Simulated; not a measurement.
# SnO: a single-point run

The task is a single-point run on SnO. The structure is shown as the input types it. The cell is built on a prototype (CsCl type) and needn't be the phase found in nature.

Computed with an electronic-structure code (density functional or hybrid calculation with the settings of its input, plane waves (as first typed), unless a step's input says otherwise).

4 further runs of the same task are left out: 4 that didn't finish.

## Step 1: The starting structure

The structure is cubic, space group Pm-3m (No. 221). The conventional cell has a = 3.103 Å, b = 3.103 Å, c = 3.103 Å, α = 90.00°, β = 90.00°, γ = 90.00°. Sn (site symmetry m-3m) is surrounded by 8 O at 2.69 Å. Around O (site symmetry m-3m) lie 8 Sn at 2.69 Å.

Structure file:

```cif
data_structure
_symmetry_space_group_name_H-M 'Pm-3m'
_symmetry_Int_Tables_number 221
_cell_length_a 3.1034
_cell_length_b 3.1034
_cell_length_c 3.1034
_cell_angle_alpha 90.000
_cell_angle_beta 90.000
_cell_angle_gamma 90.000
_cell_volume 29.89
loop_
_atom_site_label
_atom_site_type_symbol
_atom_site_symmetry_multiplicity
_atom_site_Wyckoff_symbol
_atom_site_fract_x
_atom_site_fract_y
_atom_site_fract_z
_atom_site_occupancy
Sn1 Sn 1 a 0.00000 0.00000 0.00000 1
O1 O 1 b 0.50000 0.50000 0.50000 1
```

## Step 2: Input and run

File input.yaml:

```yaml
crystal:
  lattice:
    - [3.1034067823, 0.0, 0.0]
    - [0.0, 3.1034067823, 0.0]
    - [0.0, 0.0, 3.1034067823]
  atoms:
    - { symbol: Sn, position: [0.0, 0.0, 0.0] }
    - { symbol: O, position: [0.5, 0.5, 0.5] }
kpoints:
  mp_grid: { grid: [6, 6, 6] }
hamiltonian:
  xc: pbe
scf:
  occupations: { method: fixed }
  n_extra_bands: 4
  max_iter: 99
output:
  forces: true
  stress: true
  eigenvalues: true
basis:
  ecutwfc: 160
```

Started as:

```console
> dft run input.yaml --threads 4 --pin off --max-ram 3686MiB --backend cpu --events-out ev --progress --plain --runs-dir out
```

What happens when this is run?

This run ends as converged, with warnings (cutoff below recommended, metallic iterate). It gives a pressure of 23 GPa, which is large; a structure far from rest gives such values too, whatever the setting.

In the input, basis.ecutwfc is 160. The cutoff lies far under what these potentials need. The potentials' recommended cutoff is 420 eV.

To check: delete basis.ecutwfc (the default then holds).

Cost: of two timed runs behind this (inputs of 2 atoms), the shorter took 1.6 s of wall time and the longer 2 s, on 4 threads (processor not recorded). For example: PBE single point, 2 s. The program was a development build.
